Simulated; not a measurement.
System: TiFe (CsCl type, first atom moved by 0.06 Å along [111]), 2 atoms in the cell.

```
CELL_PARAMETERS angstrom
2.95000 0.00000 0.00000
0.00000 2.95000 0.00000
0.00000 0.00000 2.95000
ATOMIC_POSITIONS crystal
Ti 0.01174 0.01174 0.01174
Fe 0.50000 0.50000 0.50000
```

Code and potentials: built-in PAW hard set, 700 eV. Settings: k-mesh 4×4×4 Γ-centred; Fermi–Dirac smearing of 0.1 eV; no spin polarisation. For HSE06: exchange singularity: Wigner-Seitz.

Plain PBE gives:

| Quantity | Value |
| --- | --- |
| Pressure | 1.08 GPa |

| atom | Fx (eV/Å) | Fy (eV/Å) | Fz (eV/Å) |
| --- | --- | --- | --- |
| Ti1 | -0.232 | -0.232 | -0.232 |
| Fe2 | 0.232 | 0.232 | 0.232 |

(1) What changes under HSE06?

## Answers

(1) The pressure falls by 4.460 GPa to -3.385 GPa; the forces move by 30 meV/Å (rms):

```tsv
atom	Fx (eV/Å)	Fy (eV/Å)	Fz (eV/Å)
Ti1	-0.249	-0.249	-0.249
Fe2	0.249	0.249	0.249
```

The stress includes the program's correction for the finite plane-wave basis.

The k-mesh is coarse, so these values belong to this mesh and can lie far from the converged ones. Potentials made with PBE were used with another functional (at least in: built-in PAW hard set, 700 eV (HSE06)).

Time and hardware: one of the runs behind this (2 atoms in its input), took 2.5 s of wall time on one thread (processor not recorded). Launch command: `dft run input.yaml --threads 1`. The host was shared with other jobs. The program was a development build.
